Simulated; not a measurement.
## Formation energy of YCu in the CsCl-type structure

Level of theory: DFT, r²SCAN, scalar-relativistic, no spin polarisation; plane waves to 500 eV with PAW datasets, Γ-centred 10×10×10 mesh, 0.05 eV Gaussian smearing. The datasets are the program's generated set soft_2.

This is a trial structure made by placing the elements on a prototype's sites, so it needn't be the stable form.

Symmetry: Pm-3m, No. 221, cubic system. Conventional cell: a = 3.466 Å, b = 3.466 Å, c = 3.466 Å, α = 90.00°, β = 90.00°, γ = 90.00°. Y (site symmetry m-3m) has 8 Cu at 3.00 Å as nearest neighbours. Around Cu (site symmetry m-3m) lie 8 Y at 3.00 Å. (Shells end 15 % past the nearest neighbour.)

The elements were computed in their standard states with the same datasets, cutoff and functional. Total energies depend on the potentials used, so only differences within one code and one set of settings carry meaning.

Energy of the relaxed cell (2 atoms, smearing extrapolated to zero): -10491.426 eV. Elements, in eV/atom: Y -3859.708, Cu -6631.239.

Problem. What is the formation energy?

Solution. [-10491.426 − (1 × -3859.708 + 1 × -6631.239)] / 2 = -0.24 eV/atom, or -23 kJ per mole of atoms.

The value is for 0 K, without zero-point energy. A negative value shows stability against the elements alone, not against other compounds or structures.

Timing: the r2SCAN single point behind this (2 atoms in its input) took 16 s (wall time) on 2 threads of Arm Neoverse V1, with a peak memory of 0.44 GiB. The command was `dft run input.yaml --threads 2 --pin off --max-ram 2662MiB --backend cpu --events-out ev --progress --plain --runs-dir out`. The host was shared with other jobs. The program was a development build.
